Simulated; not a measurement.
# LuBRh3: a short molecular-dynamics run

What does LuBRh3 do over 60 steps of 1 fs under a Langevin thermostat at 600 K? The cell is a slab of 10 atoms, taken as it stands, without a relaxation.

Method: DFT PBE, plane waves, PAW, scalar-relativistic, no spin polarisation.

## 1. The structure to begin with

The cell holds 10 atoms (B2Lu2Rh6): a = 4.024 Å, b = 4.027 Å, c = 18.913 Å, α = 90.00°, β = 90.00°, γ = 90.09°.

Structure file:

```
Rh Lu B
1.0
     4.02450    0.00000    0.00000
    -0.00645   -4.02655    0.00000
     0.00000    0.00000   18.91299
Rh Lu B
6 2 2
Direct
  0.51749 0.96298 0.05110
  0.51152 0.01315 0.26087
  0.01815 0.51111 0.04879
  0.02951 0.47291 0.26806
  0.50150 0.55259 0.16103
  0.52351 0.51280 0.38153
  0.99722 0.02019 0.16417
  0.97167 0.98972 0.36406
  0.46555 0.50209 0.05100
  0.53212 0.53342 0.27543
```

## 2. The run

input.yaml

```yaml
crystal:
  lattice:
    - [4.024498, 0.0, 0.0]
    - [-0.006446, -4.026546, 0.0]
    - [0.0, 0.0, 18.912986]
  atoms:
    - { symbol: Rh, position: [0.517486, 0.962981, 0.051102] }
    - { symbol: Rh, position: [0.511515, 0.013151, 0.260867] }
    - { symbol: Rh, position: [0.018153, 0.511112, 0.048792] }
    - { symbol: Rh, position: [0.02951, 0.472912, 0.268064] }
    - { symbol: Rh, position: [0.501495, 0.552594, 0.161031] }
    - { symbol: Rh, position: [0.523512, 0.512803, 0.381527] }
    - { symbol: Lu, position: [0.997217, 0.020194, 0.164167] }
    - { symbol: Lu, position: [0.971672, 0.98972, 0.364055] }
    - { symbol: B, position: [0.465553, 0.502094, 0.050997] }
    - { symbol: B, position: [0.532123, 0.533423, 0.275426] }
kpoints:
  mp_grid: { grid: [4, 4, 1] }
magnetization:
  spin_polarized: false
scf:
  occupations: { method: fermi_dirac, width: 0.1 }
hamiltonian:
  pseudopotentials: { kind: paw }
  xc: pbe
basis:
  ecutwfc: 420
md:
  timestep: 1.0
  n_steps: 60
  ensemble: nvt_langevin
  temperature: 600.0
  initial_velocities: maxwell_boltzmann
  seed: 39936
```

Started as:

```
$ dft run input.yaml --threads 2 --pin off --max-ram 2560MiB --backend cpu --events-out ev --progress --plain --runs-dir out
```

Log (excerpt; [...] marks lines left out):

```text
Warning: md: disabling space-group detection — thermal motion breaks the input geometry's symmetry, so no spatial operation reduces the k-mesh or symmetrises the density; time reversal is kept, so that k and −k are solved as one point where they differ and the mesh holds both, and exact [...]
Warning: RAYON_NUM_THREADS=2 ignored (pool sized by the plan → 2); use --threads N
[...]
Pseudopotentials: kind: paw
Pseudopotential: Rh, paw, valence charge 17, recommended cutoff 420 eV (normal), Rh.paw
Pseudopotential: Lu, paw, valence charge 25, recommended cutoff 420 eV (normal), Lu.paw
Pseudopotential: B, paw, valence charge 3, recommended cutoff 420 eV (normal), B.paw
Functional definition: PBE
[...]
Crystal: 10 atoms, lattice volume = 306.482 Å³
Basis set: ecut = 420 eV, 5979 PW (Γ), exchange–correlation on 54×54×256 points (8 copies of the dense FFT grid, shifted against one another)
Bands: 95, of which v1, the nominal top of the filled ones, is band 79 counted from 1 (78 counted from 0)
Symmetry: 1 space group operations
k-points: 10 of 16 (time reversal used)
[...]
SCF iter   1: F=—  HF=-68195.757545 eV  |F-HF|=—  |Δ(HF+E_count)|=         —  Δρ=5.11e-3  dr2=7.99e-2  ethr=1.77e-3  ⟨swp⟩=6.2  Hψ=4204  notcnv=0  defer=6
[...]
md step     0: t =     0.00 fs  T =   540.0 K  F+E_penalty+E_count = -68195.75884099 eV  E_kin = 0.698004 eV  (12 SCF iters)
[...]
md step     1: t =     1.00 fs  T =   598.3 K  F+E_penalty+E_count = -68195.81823317 eV  E_kin = 0.773307 eV  (10 SCF iters)
[...]
SCF iter   4: F=—  HF=-68195.887127 eV  |F-HF|=—  |Δ(HF+E_count)|=   2.53e-5  Δρ=8.14e-5  dr2=4.12e-5  ethr=9.85e-8  ⟨swp⟩=2.5  Hψ=1951  notcnv=0
```

## 3. More of the same log

Output, continued (excerpt; [...] marks lines left out):

```text
SCF iter   5: F=—  HF=-68195.887116 eV  |F-HF|=—  |Δ(HF+E_count)|=   1.06e-5  Δρ=3.43e-5  dr2=1.26e-5  ethr=2.61e-8  ⟨swp⟩=2.4  Hψ=1510  notcnv=0
[...]
md step     2: t =     2.00 fs  T =   686.7 K  F+E_penalty+E_count = -68195.88740606 eV  E_kin = 0.887590 eV  (10 SCF iters)
[...]
md step    16: t =    16.00 fs  T =  1120.6 K  F+E_penalty+E_count = -68196.29570726 eV  E_kin = 1.448477 eV  (6 SCF iters)
[...]
md step    30: t =    30.00 fs  T =  1031.0 K  F+E_penalty+E_count = -68196.28135327 eV  E_kin = 1.332606 eV  (10 SCF iters)
[...]
md step    44: t =    44.00 fs  T =   996.9 K  F+E_penalty+E_count = -68196.56395164 eV  E_kin = 1.288619 eV  (5 SCF iters)
[...]
md step    58: t =    58.00 fs  T =   710.2 K  F+E_penalty+E_count = -68196.32612276 eV  E_kin = 0.918005 eV  (5 SCF iters)
md step    59: t =    59.00 fs  T =   756.3 K  F+E_penalty+E_count = -68196.32723048 eV  E_kin = 0.977599 eV  (6 SCF iters)
[...]
md step    60: t =    60.00 fs  T =   784.2 K  F+E_penalty+E_count = -68196.33241751 eV  E_kin = 1.013663 eV  (8 SCF iters)
SCF converged after 8 iterations
Free energy (F): -68196.332418 eV
[...]
E sigma→0 (E₀):  -68196.206383 eV
Entropy (-TS):   -0.252069 eV (-25.207 meV/atom)
Fermi energy:    6.401668 eV
[...]
--- Forces (eV/Å), atoms counted from 1 ---
  atom   1  Rh     0.37947845    -2.17965126     0.20651977
  atom   2  Rh    -1.17852928    -1.15646400    -1.26385959
  atom   3  Rh    -2.06903693     0.33364386     0.43289542
  atom   4  Rh     1.55551956     0.36689448     0.49348721
  atom   5  Rh    -0.67882340    -0.47541922     0.06135338
  atom   6  Rh     0.00995521     0.24039501     0.31701988
  atom   7  Lu     0.37244218     0.17762487    -1.21042808
  atom   8  Lu     0.30778122    -0.35632356     1.36052976
[...]
--- MD trajectory: 60 steps, t = 0.0 → 60.0 fs ---
  final state: T = 784.2 K   F+E_penalty+E_count = -68196.33241751 eV   E_kin = 1.013663 eV
```

Wall time 12 min (2 threads of an Arm CPU, shared host); peak memory 0.9 GiB.

## 4. What the atoms did

The trajectory, every 5 steps (energies from step 0); msd is the mean square displacement from the start, the centre of mass held:

```csv
time (fs),T (K),potential energy change (meV/atom),msd B (Å²),msd Rh (Å²),msd Lu (Å²)
0.0,540,0.0,0.000,0.000,0.000
5.0,883,-34.1,0.008,0.000,0.000
10.0,1187,-61.9,0.038,0.002,0.000
15.0,1192,-58.1,0.090,0.005,0.001
20.0,895,-34.2,0.145,0.009,0.001
25.0,858,-28.4,0.172,0.014,0.002
30.0,1031,-52.3,0.172,0.020,0.002
35.0,964,-77.1,0.161,0.026,0.003
40.0,1020,-82.7,0.170,0.032,0.004
45.0,983,-79.4,0.193,0.039,0.005
50.0,900,-69.9,0.222,0.045,0.007
55.0,714,-58.9,0.255,0.050,0.009
60.0,784,-57.4,0.283,0.056,0.011
```

time (fs), T (K) and a bar:
```
      0.0        540 
      3.0        752 ##########
      5.0        883 ################
      8.0       1177 ##############################
     10.0       1187 ##############################
     13.0       1158 #############################
     16.0       1121 ###########################
     18.0        956 ###################
     21.0        820 #############
     23.0        829 #############
     26.0        852 ##############
     29.0       1004 ######################
     31.0       1040 #######################
     34.0       1053 ########################
     37.0       1024 ######################
     39.0       1012 ######################
     42.0       1026 #######################
     44.0        997 #####################
     47.0        976 ####################
     50.0        900 #################
     52.0        797 ############
     55.0        714 ########
     57.0        730 #########
     60.0        784 ###########
```

## 5. Frames from the trajectory

Positions (Å) and forces (eV/Å):

```xyz
10
Lattice="4.024 0.000 0.000 -0.006 -4.027 0.000 0.000 0.000 18.913" Properties=species:S:1:pos:R:3:forces:R:3 pbc="T T T" time_fs=8.0 T=1177 dE=-0.5402
Rh    2.073   -3.895    0.965    0.033   -1.956   -0.047
Rh    2.070   -0.064    4.962   -0.625   -1.260    0.320
Rh    0.041   -2.039    0.921   -0.705    0.272    0.634
Rh    0.099   -1.914    5.040   -0.230   -1.583   -0.150
Rh    2.039   -2.203    3.009   -0.031    1.650    0.185
Rh    2.094   -2.066    7.231   -0.639    0.606    1.067
Lu    4.011   -0.080    3.119    0.626    0.146   -2.452
Lu    3.914   -3.988    6.876    1.148   -0.146    1.694
B     1.996   -1.927    0.913    0.532    0.989   -0.625
B     2.122   -2.196    5.333   -0.110    1.282   -0.627
10
Lattice="4.024 0.000 0.000 -0.006 -4.027 0.000 0.000 0.000 18.913" Properties=species:S:1:pos:R:3:forces:R:3 pbc="T T T" time_fs=15.0 T=1192 dE=-0.5808
Rh    2.074   -3.930    0.963   -0.462    0.668    0.072
Rh    2.081   -0.077    4.992   -0.803   -0.508   -0.108
Rh    0.019   -2.017    0.915    1.599   -0.230    0.596
Rh    0.081   -1.924    5.014   -0.258   -1.603   -0.041
Rh    2.056   -2.169    2.978   -0.214    1.224    0.239
Rh    2.085   -2.059    7.251   -0.546    0.588    1.778
Lu    4.010   -0.071    3.130    0.707    0.251   -2.493
Lu    3.927   -3.986    6.873    1.123   -0.145    1.686
B     2.139   -1.802    0.814   -1.244   -1.078   -0.294
B     2.081   -2.180    5.398    0.097    0.833   -1.436
10
Lattice="4.024 0.000 0.000 -0.006 -4.027 0.000 0.000 0.000 18.913" Properties=species:S:1:pos:R:3:forces:R:3 pbc="T T T" time_fs=22.0 T=858 dE=-0.2822
Rh    2.079   -3.963    0.960   -0.784    2.931    0.290
Rh    2.092   -0.094    5.020   -1.034    0.201   -0.395
Rh    0.000   -2.001    0.910    3.016   -0.647    0.594
Rh    0.055   -1.938    4.990   -0.035   -1.547    0.108
Rh    2.074   -2.136    2.952   -0.406    0.882    0.359
Rh    2.071   -2.053    7.288   -0.414    0.469    1.350
Lu    4.013   -0.062    3.137    0.759    0.313   -2.470
Lu    3.942   -3.985    6.871    1.045   -0.136    1.736
B     2.213   -1.717    0.720   -2.307   -2.872   -0.415
B     2.044   -2.160    5.416    0.160    0.407   -1.157
10
Lattice="4.024 0.000 0.000 -0.006 -4.027 0.000 0.000 0.000 18.913" Properties=species:S:1:pos:R:3:forces:R:3 pbc="T T T" time_fs=30.0 T=1031 dE=-0.5225
Rh    2.074   -3.987    0.952   -0.655    2.274    0.283
Rh    2.099   -0.107    5.050   -1.269    0.869   -0.609
Rh   -0.001   -1.990    0.900    2.522   -0.587    0.520
Rh    0.017   -1.965    4.971    0.467   -1.271    0.246
Rh    2.088   -2.104    2.923   -0.561    0.602    0.441
Rh    2.050   -2.046    7.345   -0.300    0.292    0.044
Lu    4.018   -0.051    3.138    0.732    0.271   -2.445
Lu    3.954   -3.985    6.879    0.930   -0.149    1.799
B     2.190   -1.768    0.600   -1.894   -2.194   -0.211
B     2.016   -2.125    5.391    0.028   -0.108   -0.068
10
Lattice="4.024 0.000 0.000 -0.006 -4.027 0.000 0.000 0.000 18.913" Properties=species:S:1:pos:R:3:forces:R:3 pbc="T T T" time_fs=38.0 T=1041 dE=-0.8191
Rh    2.069   -3.998    0.944   -0.274    0.376   -0.067
Rh    2.100   -0.112    5.077   -1.362    1.699   -0.752
Rh    0.009   -1.977    0.889    0.717   -0.186    0.176
Rh   -0.017   -1.993    4.956    1.001   -0.905    0.315
Rh    2.092   -2.068    2.896   -0.639    0.253    0.493
Rh    2.032   -2.042    7.391   -0.211    0.190   -0.837
Lu    4.027   -0.033    3.125    0.647    0.179   -2.342
Lu    3.968   -3.984    6.889    0.796   -0.196    1.828
B     2.066   -1.928    0.477   -0.412   -0.488    0.558
B     2.004   -2.068    5.355   -0.262   -0.922    0.629
10
Lattice="4.024 0.000 0.000 -0.006 -4.027 0.000 0.000 0.000 18.913" Properties=species:S:1:pos:R:3:forces:R:3 pbc="T T T" time_fs=45.0 T=983 dE=-0.7940
Rh    2.061   -3.996    0.934    0.024   -0.742   -0.147
Rh    2.099   -0.111    5.092   -1.355    1.774   -0.917
Rh    0.026   -1.966    0.870   -0.630    0.134    0.124
Rh   -0.040   -2.022    4.937    1.144   -0.511    0.383
Rh    2.092   -2.037    2.889   -0.716   -0.060    0.427
Rh    2.015   -2.039    7.424   -0.129    0.143   -0.952
Lu    4.031   -0.021    3.097    0.592    0.111   -2.048
Lu    3.982   -3.984    6.898    0.651   -0.248    1.733
B     1.946   -2.074    0.399    0.675    0.494    0.690
B     1.980   -2.051    5.377   -0.256   -1.094    0.708
10
Lattice="4.024 0.000 0.000 -0.006 -4.027 0.000 0.000 0.000 18.913" Properties=species:S:1:pos:R:3:forces:R:3 pbc="T T T" time_fs=52.0 T=797 dE=-0.6523
Rh    2.055   -3.995    0.920    0.277   -1.760    0.048
Rh    2.092   -0.099    5.103   -1.355    0.562   -1.070
Rh    0.048   -1.954    0.846   -1.860    0.341    0.349
Rh   -0.067   -2.050    4.924    1.560   -0.045    0.408
Rh    2.093   -2.013    2.887   -0.741   -0.259    0.306
Rh    2.001   -2.028    7.450   -0.065    0.126   -0.641
Lu    4.035   -0.015    3.063    0.528    0.084   -1.617
Lu    3.996   -3.986    6.908    0.497   -0.292    1.566
B     1.856   -2.192    0.363    1.637    1.387    0.228
B     1.979   -2.103    5.443   -0.478   -0.144    0.422
10
Lattice="4.024 0.000 0.000 -0.006 -4.027 0.000 0.000 0.000 18.913" Properties=species:S:1:pos:R:3:forces:R:3 pbc="T T T" time_fs=60.0 T=784 dE=-0.5736
Rh    2.050   -4.003    0.907    0.379   -2.180    0.207
Rh    2.075   -0.069    5.114   -1.179   -1.156   -1.264
Rh    0.063   -1.945    0.819   -2.069    0.334    0.433
Rh   -0.087   -2.068    4.915    1.556    0.367    0.493
Rh    2.089   -1.983    2.895   -0.679   -0.475    0.061
Rh    1.989   -2.025    7.475    0.010    0.240    0.317
Lu    4.046   -0.016    3.023    0.372    0.178   -1.210
Lu    4.009   -3.984    6.921    0.308   -0.356    1.361
B     1.865   -2.235    0.361    1.707    1.877    0.031
B     1.963   -2.182    5.561   -0.406    1.173   -0.428
```

## 6. What came out

| quantity | value |
| --- | --- |
| length | 60 steps of 1 fs |
| temperature, first and last step | 540 and 784 K |
| temperature, second half | mean 927 K, from 710 to 1078 K |
| potential energy, second half | -70 meV/atom from the start |
| mean square displacement, second half | B 0.205, Rh 0.038, Lu 0.006 Å² |

Against a set 600 K the second half averages 927 K, going from 1031 to 784 K over that half; the potential energy of that half lies 70 meV/atom under the start, so the atoms have moved to lower-lying arrangements, and the energy set free heats the cell. The farthest move is 0.64 Å against a mean nearest distance of 2.0 Å: a large displacement, and the run is too short to tell whether atoms leave their places. A run of 60 fs with 10 atoms shows the motion but fixes no equilibrium value.
